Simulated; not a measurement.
A relaxation computed with an electronic-structure code, from input to last step.

```yaml
crystal:
  lattice:
    - [2.74308, -4.7511539, 0.0]
    - [2.74308, 4.7511539, 0.0]
    - [0.0, 0.0, 8.777856]
  atoms:
    - { symbol: Co, position: [0.8364700016, 0.1682764207, 0.12539343], spin: 3.0 }
    - { symbol: Co, position: [0.3266612024, 0.6586695185, 0.1225805939], spin: 3.0 }
    - { symbol: Co, position: [0.6706554633, 0.334058947, 0.8740837721], spin: 3.0 }
    - { symbol: Co, position: [0.661672445, 0.8388520013, 0.8779390353], spin: 3.0 }
    - { symbol: Ru, position: [0.6752479178, 0.3356598831, 0.3770480661] }
    - { symbol: Ru, position: [0.1702896689, 0.3307622251, 0.3727104648] }
    - { symbol: Ru, position: [0.6654742313, 0.8289132786, 0.3724537619] }
    - { symbol: Ru, position: [0.1615401967, 0.8303586361, 0.8732774381] }
    - { symbol: Ir, position: [0.3387176567, 0.1741546221, 0.1240119073] }
    - { symbol: Ir, position: [0.3261016882, 0.166364481, 0.6266721636] }
    - { symbol: Ir, position: [0.1689611109, 0.3346713422, 0.8755334455] }
    - { symbol: Ir, position: [0.1630105088, 0.8353736597, 0.3780484749] }
    - { symbol: Au, position: [0.8403646533, 0.1692841333, 0.6257031715] }
    - { symbol: Au, position: [0.3313093038, 0.658629027, 0.6272820419] }
    - { symbol: Au, position: [0.8357531654, 0.6617937781, 0.1274898212] }
    - { symbol: Au, position: [0.828243833, 0.6616602482, 0.6230041347] }
  symmetry: { detect: false }
basis:
  ecutwfc: 420
kpoints:
  mp_grid: { grid: [3, 3, 2], shift: [0.0, 0.0, 0.5] }
hamiltonian:
  xc: pbesol
scf:
  occupations: { method: gaussian, width: 0.1 }
  lower_state_search: "off"
output:
  forces: true
  stress: true
  eigenvalues: true
  populations: true
magnetization:
  spin_polarized: true
relax:
  adjacent_minimum: "off"
  f_tol: 0.04
  max_steps: 50
  cell: { stress_tol: 0.3 }
```

```bash
dft run input.yaml --threads 4 --pin off --max-ram 9216MiB --backend cpu --events-out ev --progress --plain --runs-dir out
```

These are results of an electronic-structure code, DFT PBEsol, scalar-relativistic, plane waves, PAW, not measurements.

Of 7 frames 7 are shown, positions in Å and forces in eV/Å; the SCF threshold varies from step to step. Steps run on the plane waves of an earlier cell, with a Pulay correction in the pressure. The basis is chosen afresh for the last frame, the zero of the energies, and can be on the way; energy and pressure step there, also at an unchanged geometry.

```xyz
16
Lattice="2.7431 -4.7512 0.0000 2.7431 4.7512 0.0000 0.0000 0.0000 8.7779" Properties=species:S:1:pos:R:3:forces:R:3 pbc="T T T" step=1 free_energy_over_end_meV_per_atom=77.95 pressure_GPa=-5.94
Co    2.7561   -3.1747    1.1007   -0.1940   -0.0290   -0.1840
Co    2.7028    1.5774    1.0760    0.3480    0.0220   -0.0700
Co    2.7560   -1.5992    7.6726   -0.4100    0.0550    0.7610
Co    4.1161    0.8418    7.7064   -0.0180    0.0530    0.9400
Ru    2.7730   -1.6134    3.3097   -1.1100    0.0220   -1.1810
Ru    1.3744    0.7624    3.2716   -0.0540   -0.1010   -1.5440
Ru    4.0992    0.7765    3.2693    0.1190    0.6590   -1.4040
Ru    2.7209    3.1777    7.6655    0.7100   -0.1540    1.2470
Ir    1.4068   -0.7819    1.0886   -0.4440   -0.2940   -0.2020
Ir    1.3509   -0.7589    5.5008    0.2210   -1.1480    0.1540
Ir    1.3815    0.7873    7.6853    0.0410   -0.1980    2.1270
Ir    2.7386    3.1945    3.3185    0.9810   -0.3370   -1.3290
Au    2.7695   -3.1884    5.4923   -1.1680    0.4330    0.4640
Au    2.7155    1.5551    5.5062    1.0340    0.4270    0.1290
Au    4.1079   -0.8265    1.1191    0.0240    0.3370   -1.1970
Au    4.0869   -0.7915    5.4686   -0.0810    0.2530    1.2890
16
Lattice="2.6445 -4.5985 0.0084 2.6689 4.6126 -0.0055 0.0047 -0.0128 8.7980" Properties=species:S:1:pos:R:3:forces:R:3 pbc="T T T" step=2 free_energy_over_end_meV_per_atom=40.34 pressure_GPa=10.28
Co    2.6407   -3.0551    1.0801   -0.1500    0.1360   -0.0480
Co    2.6551    1.5369    1.0830    0.1650    0.0360    0.0470
Co    2.6443   -1.5593    7.7971   -0.4030   -0.1570   -0.1110
Co    4.0044    0.7902    7.8467   -0.0070    0.4730   -0.0800
Ru    2.6016   -1.5243    3.1815    0.4850   -0.0780    0.5900
Ru    1.3178    0.7560    3.1374    0.0480    0.2690    0.4810
Ru    3.9887    0.8028    3.1126    0.0750   -0.0210    0.3610
Ru    2.7338    3.0403    7.8311    0.3810   -0.6510   -1.6130
Ir    1.2977   -0.7890    1.0720    0.8220   -0.2440    0.2230
Ir    1.3259   -0.8192    5.5433   -0.2940    1.8000   -0.0850
Ir    1.3567    0.7323    7.9008    0.0710    0.4500   -1.3010
Ir    2.7155    3.0792    3.1614   -0.7520   -0.0980    1.1530
Au    2.5898   -3.0613    5.5699    2.1370   -0.7600   -0.0830
Au    2.7085    1.5339    5.5548   -2.0810   -0.5640   -0.3620
Au    3.9632   -0.7535    0.9818   -0.6770   -0.0320    1.0100
Au    3.9687   -0.7595    5.5817    0.1780   -0.5600   -0.1810
16
Lattice="2.7022 -4.6850 0.0179 2.7176 4.6939 -0.0155 0.0038 -0.0308 8.8923" Properties=species:S:1:pos:R:3:forces:R:3 pbc="T T T" step=3 free_energy_over_end_meV_per_atom=8.19 pressure_GPa=-4.71
Co    2.7023   -3.1159    1.0998   -0.1470   -0.0070   -0.1150
Co    2.7092    1.5667    1.0822    0.1970    0.0360    0.0110
Co    2.6849   -1.6114    7.8681   -0.3350   -0.0510    0.1590
Co    4.0828    0.8028    7.9104   -0.0260    0.2440    0.2590
Ru    2.6749   -1.5634    3.2584   -0.2080   -0.0390    0.2300
Ru    1.3488    0.7721    3.1707   -0.0620    0.0580    0.1040
Ru    4.0689    0.8137    3.1714    0.0980    0.1770    0.0800
Ru    2.7771    3.0636    7.8385    0.4810   -0.1150    0.1070
Ir    1.3581   -0.8055    1.0908   -0.1370   -0.1800   -0.1100
Ir    1.3407   -0.8071    5.6009   -0.0730   -0.1760   -0.1150
Ir    1.3841    0.7430    7.9272    0.0390   -0.0460    0.0120
Ir    2.7386    3.1382    3.2483    0.1540    0.0070    0.1710
Au    2.6995   -3.1592    5.6292   -0.1560    0.0200   -0.1390
Au    2.7023    1.5224    5.5797    0.1300   -0.0200   -0.2800
Au    4.0430   -0.7916    1.0459    0.0200    0.0110   -0.1450
Au    4.0408   -0.8051    5.6655    0.0260    0.0840   -0.2270
16
Lattice="2.6960 -4.6664 0.0292 2.7058 4.6721 -0.0144 0.0237 -0.0402 8.8010" Properties=species:S:1:pos:R:3:forces:R:3 pbc="T T T" step=4 free_energy_over_end_meV_per_atom=0.62 pressure_GPa=-0.07
Co    2.6843   -3.0972    1.0851   -0.0200   -0.0410   -0.1070
Co    2.7280    1.5650    1.0833    0.0340   -0.0420    0.0330
Co    2.6696   -1.6256    7.8114   -0.1500   -0.0750   -0.0500
Co    4.0866    0.8000    7.8620    0.0570    0.1760   -0.0010
Ru    2.6488   -1.5465    3.2548    0.0110   -0.0170    0.0920
Ru    1.3368    0.7901    3.1373   -0.0430    0.0470    0.0050
Ru    4.0739    0.8399    3.1389    0.0080   -0.0830   -0.0490
Ru    2.8352    3.0175    7.7617    0.1290   -0.0660   -0.0590
Ir    1.3502   -0.8076    1.0874    0.0250   -0.0230   -0.0670
Ir    1.3432   -0.8332    5.5375    0.0250    0.0660   -0.0010
Ir    1.4143    0.7314    7.8419   -0.0400   -0.0180    0.0510
Ir    2.7235    3.1462    3.2323    0.0620   -0.0170    0.0650
Au    2.6976   -3.1690    5.5705   -0.0310    0.0140    0.0980
Au    2.7038    1.4838    5.4879    0.0420    0.0050   -0.0090
Au    4.0333   -0.8057    1.0359   -0.0470    0.0530   -0.0080
Au    4.0423   -0.8263    5.6273   -0.0600    0.0210    0.0070
16
Lattice="2.6959 -4.6670 0.0224 2.7099 4.6751 -0.0150 0.0117 -0.0346 8.7938" Properties=species:S:1:pos:R:3:forces:R:3 pbc="T T T" step=5 free_energy_over_end_meV_per_atom=-0.10 pressure_GPa=-0.16
Co    2.6823   -3.1071    1.0619   -0.0190    0.0120    0.0180
Co    2.7358    1.5512    1.0934   -0.0170    0.0670   -0.0160
Co    2.6331   -1.6310    7.7926    0.0090    0.0020    0.0250
Co    4.0829    0.8426    7.8524    0.0320   -0.0210    0.0110
Ru    2.6523   -1.5495    3.2594    0.0010   -0.0050    0.0160
Ru    1.3218    0.7981    3.1344    0.0210   -0.0510   -0.0030
Ru    4.0852    0.8254    3.1252   -0.0010    0.0090   -0.0030
Ru    2.8371    3.0212    7.7474    0.0280   -0.0070    0.0100
Ir    1.3494   -0.8145    1.0846    0.0240    0.0050   -0.0120
Ir    1.3352   -0.8148    5.5266   -0.0020   -0.0100    0.0020
Ir    1.4112    0.7370    7.8389   -0.0260   -0.0090    0.0100
Ir    2.7334    3.1470    3.2305   -0.0510    0.0050    0.0050
Au    2.6876   -3.1564    5.5769    0.0000   -0.0010   -0.0300
Au    2.6991    1.5011    5.4731   -0.0050   -0.0180   -0.0370
Au    4.0303   -0.8123    1.0180    0.0020    0.0130   -0.0360
Au    4.0312   -0.8107    5.6227    0.0040    0.0080    0.0390
16
Lattice="2.6951 -4.6663 0.0227 2.7089 4.6743 -0.0148 0.0126 -0.0347 8.7929" Properties=species:S:1:pos:R:3:forces:R:3 pbc="T T T" step=6 free_energy_over_end_meV_per_atom=-0.22 pressure_GPa=-0.01
Co    2.6825   -3.1037    1.0665   -0.0030    0.0000   -0.0030
Co    2.7312    1.5596    1.0914   -0.0050    0.0030   -0.0010
Co    2.6332   -1.6355    7.7949    0.0110   -0.0010   -0.0020
Co    4.0886    0.8447    7.8515    0.0090   -0.0070    0.0060
Ru    2.6519   -1.5470    3.2616    0.0060    0.0110   -0.0010
Ru    1.3246    0.7917    3.1341   -0.0070   -0.0020   -0.0070
Ru    4.0812    0.8286    3.1222   -0.0020   -0.0240   -0.0020
Ru    2.8417    3.0166    7.7473    0.0100   -0.0020    0.0030
Ir    1.3506   -0.8157    1.0846    0.0030    0.0070    0.0040
Ir    1.3352   -0.8182    5.5260   -0.0030   -0.0030    0.0000
Ir    1.4096    0.7351    7.8383   -0.0060    0.0030    0.0010
Ir    2.7236    3.1497    3.2306    0.0030    0.0040    0.0070
Au    2.6877   -3.1585    5.5699    0.0010    0.0020   -0.0020
Au    2.6985    1.4971    5.4682   -0.0030    0.0020   -0.0020
Au    4.0296   -0.8061    1.0139   -0.0080    0.0040   -0.0100
Au    4.0309   -0.8128    5.6335   -0.0070    0.0030    0.0100
16
Lattice="2.6951 -4.6663 0.0227 2.7089 4.6743 -0.0148 0.0126 -0.0347 8.7929" Properties=species:S:1:pos:R:3:forces:R:3 pbc="T T T" step=7 free_energy_over_end_meV_per_atom=0.00 pressure_GPa=0.00
Co    2.6825   -3.1037    1.0665   -0.0030    0.0000   -0.0030
Co    2.7312    1.5596    1.0914   -0.0050    0.0030   -0.0010
Co    2.6332   -1.6355    7.7949    0.0110   -0.0010   -0.0020
Co    4.0886    0.8447    7.8515    0.0090   -0.0070    0.0060
Ru    2.6519   -1.5470    3.2616    0.0060    0.0110   -0.0010
Ru    1.3246    0.7917    3.1341   -0.0070   -0.0030   -0.0070
Ru    4.0812    0.8286    3.1222   -0.0020   -0.0250   -0.0020
Ru    2.8417    3.0166    7.7473    0.0100   -0.0020    0.0030
Ir    1.3506   -0.8157    1.0846    0.0030    0.0070    0.0040
Ir    1.3352   -0.8182    5.5260   -0.0030   -0.0030    0.0000
Ir    1.4096    0.7351    7.8383   -0.0060    0.0030    0.0010
Ir    2.7236    3.1497    3.2306    0.0030    0.0040    0.0070
Au    2.6877   -3.1585    5.5699    0.0010    0.0020   -0.0020
Au    2.6985    1.4971    5.4682   -0.0020    0.0020   -0.0020
Au    4.0296   -0.8061    1.0139   -0.0080    0.0040   -0.0100
Au    4.0309   -0.8128    5.6335   -0.0070    0.0030    0.0100
```

The run took 4.6 min on 4 threads of Intel(R) Xeon(R) Platinum 8259CL CPU @ 2.50GHz (Skylake/Cascade Lake), on a shared host, peak memory 1.5 GiB.

The k mesh is coarse. Spin-orbit coupling is left out, which matters for the bands of heavy elements.